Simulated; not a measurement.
## Replacing Ba in BaO

Level of theory: DFT, PBEsol, scalar-relativistic, spin polarisation where moments were expected; plane waves to 420 eV with PAW datasets, Gaussian smearing of 0.05 eV.

BaO was relaxed to zero pressure in the zincblende structure, built from a prototype.

Symmetry: F-43m, No. 216, cubic system. The conventional cell has a = 5.861 Å, b = 5.861 Å, c = 5.861 Å, α = 90.00°, β = 90.00°, γ = 90.00°. Ba (site symmetry -43m) is surrounded by 4 O at 2.54 Å. Around O (site symmetry -43m) lie 4 Ba at 2.54 Å. Neighbours are those within 15 % of a site's shortest distance, so a longer bond may be listed from one end only.

Results for BaO: a (Å) 5.861, V (Å³/atom) 25.17, shortest unlike bond (Å) 2.54, gap (eV) 2.27, largest moment (μB) 0.00, moments none (spin off), B0 (GPa) 54, E_f (eV/atom) -2.53.

Task: All Ba is replaced by Ni and the cell relaxed again in the same space group. What comes out?

Result: NiO: a (Å) 4.398, V (Å³/atom) 10.63, shortest unlike bond (Å) 1.90, gap (eV) metal, largest moment (μB) 1.31, moments parallel, B0 (GPa) 165, E_f (eV/atom) -0.57.

The volume changes by −57.8 %, or −25.0 % in mean length, and the shortest unlike bond by -0.64 Å. The bulk modulus goes from 54.1 to 165.1 GPa. The formation energy moves by 1.96 eV/atom, so BaO is the more strongly bound against its own elements.

Whether BaO and NiO form in this structure isn't claimed. The magnetic order is the one that the runs kept or chose among a few; it needn't be the lowest. Spin–orbit coupling is left out, which matters for the heaviest elements here. Without a Hubbard U or exact exchange, open d and f levels lie too near the Fermi level, so the metal or small gap found for NiO may be the functional's error. The PAW datasets were made for PBE. Gaps are (generalised) Kohn–Sham gaps. Semilocal functionals put them too low, often by a third to a half, so a small gap or a slight overlap here can be a sizeable gap in the solid. E_f is the formation energy from the elements run alike, at 0 K, without zero-point energy or any correction for the binding of gas molecules; it is good to about 0.01 eV/atom as a calculation.

All runs used the PAW datasets of the set soft_2.

Cost: 10 of the runs behind this (inputs of 2 atoms) took 1.6 to 5.5 s of wall time each (median 2.9 s), on 4 threads (processor not recorded). Launch command of the longest: `dft run input.yaml --threads 4 --pin off --max-ram 4096MiB --backend cpu --events-out ev --progress --plain --runs-dir out`. The program was a development build.
